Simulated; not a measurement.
**TmInF4: from a guess to a relaxed structure**

These are results of DFT PBE, scalar-relativistic, plane waves, PAW, and for the lanthanide a 4f-in-core norm-conserving potential, not measurements. Cutoff 690 eV, Gaussian smearing, Γ-centred meshes. Cell and atoms relax first on a coarse mesh, the cell is then made exact in the group found at 0.06 to 0.08 Å, and last on a converged mesh; the steps can't lower the symmetry of their start. No spin polarisation.

The guess for TmInF4 was made by a generator: species swapped into a database cell of AlTlF4 (P4/mmm, No. 123), with Tm on the Al sites and In on the Tl sites. The dimensions are guesses.

```xyz
6
Lattice="3.6683 0.0000 0.0000 0.0000 3.6683 0.0000 0.0000 0.0000 6.4473" Properties=species:S:1:pos:R:3 pbc="T T T"
Tm    0.0000    0.0000    0.0000
In    1.8342    1.8342    3.2237
F     1.8342    0.0000    0.0000
F     0.0000    1.8342    0.0000
F     0.0000    0.0000    1.7646
F     0.0000    0.0000    4.6827
```

The zero of energy is the elements' standard structures at the same level (F₂ as a molecule); no fitted shifts are applied.

Question: Which structure results?

Answer: The symmetry stays P4/mmm (No. 123). The volume per atom grows by 46.5 %, from 14.5 to 21.2 Å³. The shortest distance goes from 1.76 Å (Tm–F) to 2.12 Å (Tm–F). Conventional cell: a = 4.241 Å, c = 7.068 Å. Tm has 6 F at 2.12 Å; In has 8 F at 3.32 Å (long against covalent radii, as for large ions); around F on a site of symmetry mmm lie 2 Tm at 2.12 Å; around F on a site of symmetry 4mm lie 1 Tm at 2.12 Å, 5 F at 2.83–3.00 Å and 4 In at 3.32 Å.

```yaml
crystal:
  lattice:
    - [4.24087, 0.00000, 0.00000]
    - [0.00000, 4.24087, 0.00000]
    - [0.00000, 0.00000, 7.06802]
  atoms:
    - { symbol: Tm, position: [0.00000, 0.00000, 0.00000] }
    - { symbol: In, position: [0.50000, 0.50000, 0.50000] }
    - { symbol: F, position: [0.50000, 0.00000, 0.00000] }
    - { symbol: F, position: [0.00000, 0.50000, 0.00000] }
    - { symbol: F, position: [0.00000, 0.00000, 0.29966] }
    - { symbol: F, position: [0.00000, 0.00000, 0.70034] }
```

Question: Give its energy and gap.

Answer: The energy over the elements is −3.218 eV/atom. The gap on the 6×6×4 mesh of the 6-atom cell is 3.75 eV.

The last run used Gaussian smearing of 0.02 eV. No dispersion correction is applied, so the spacing and binding between layers, chains or molecules are poorly described. Kohn–Sham gaps at this level usually fall short of measured ones. A structure relaxed within its symmetry needn't be a true minimum. Another cell of the same search, in C2, lies 90 meV/atom lower, so this cell isn't the stable form at this level.

The lanthanide is trivalent by construction, without f bands, f moments or other valences. The reference runs of the other elements, and any phases without the lanthanide, used 420 eV, which shifts energies against them by under 10 meV/atom. The lanthanide's reference is the lowest of its hcp, dhcp and fcc cells.

Time and hardware: 3 of the runs behind this (PBE cell relaxation; inputs of 6 atoms) needed 27 s to 8.7 min of wall time each, on one thread of Arm Neoverse V1. Launch command: `dft run input.yaml --threads 1 --pin off --max-ram 2816MiB --backend cpu --events-out ev --progress --plain --runs-dir out`. The hosts were shared, so the times are rough. The program was a development build.
